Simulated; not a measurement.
All numbers below come from an electronic-structure code, DFT PBE, scalar-relativistic, plane waves, PAW. All cells share a 420 eV cutoff and Γ-centred k meshes spaced about 0.3 Å⁻¹ or finer (0.25 for metals, 2π included). No spin polarisation.

Relaxed structures of MgBF₂, with energies over the first row. Coordination counts F atoms around B and Mg (those within 1.25 times the shortest such distance or 1.15 times the sum of covalent radii; the shortest distance is added where it is long for a bond).

```
#    form                  sites  V (Å³/atom)          coordination  ΔE (meV/atom)
1      Cm  Mg 2a; B 2a; F 2a, 2a         14.2             Mg 3, B 1              0
2    Pmma      Mg 2e; B 2f; F 4k         13.9  Mg 4 from 2.7 Å, B 2             68
3  Pmn2_1  Mg 2a; B 2a; F 2a, 2a         10.8             Mg 5, B 1             73
```

A further structure, relaxed alike:

Space group Pm (No. 6). a = 2.730 Å, b = 2.728 Å, c = 7.133 Å, α = 90.00°, β = 100.32°, γ = 90.00°
```csv
atom,site,symmetry,x,y,z
Mg,1b,m,0.6159,0.5000,0.0444
B,1a,m,0.0014,0.0000,0.8011
F,1a,m,0.1798,0.0000,0.1798
F,1a,m,0.9137,0.0000,0.6136
```

Question: Place it among the others.

Answer: It is the highest, 108 meV/atom above row 1, with space group Pm (No. 6) and 13.1 Å³/atom. Counting F atoms around B and Mg, this cell has Mg 4, B 1 and row 1 has Mg 3, B 1. Mg has 4 F at 2.15 Å, 4 B at 2.58 Å and 4 Mg at 2.73 Å; around B lie 1 F at 1.32 Å and 4 Mg at 2.58 Å; F on its first site is surrounded by 4 Mg at 2.15 Å; F on its second site has 1 B at 1.32 Å.

For metals, differences of a few meV/atom aren't resolved. No dispersion correction is applied, so the spacing and binding between layers, chains or molecules are poorly described (Cm, Pm), and this can change margins and order among such cells. In Cm, Pm an odd number of electrons in the primitive cell allows no gap without spin; a larger cell or a magnetic state could open one. Trial moments fell under 0.15 μB along the way in Cm, Pmma, Pmn2_1 and Pm; another start might hold them. With atoms moved at random, row 2 (by 160 meV/atom) and row 3 (by 0.49 eV/atom) fell into a lower structure. Row 1 and the further cell had no clear such test and can be saddle points.

Wall times with 4 to 8 atoms in the input, where recorded: PBE single point (8 runs), 18 to 46 s each; PBE cell relaxation (4 runs), 5.5 to 8.3 min each. They ran on one thread of Arm Neoverse V1. Launch command: `dft run input.yaml --threads 1 --pin off --max-ram 2560MiB --backend cpu --events-out ev --progress --plain --runs-dir out`. Each time covers all that its run computed. The hosts were shared, and the program was a development build.
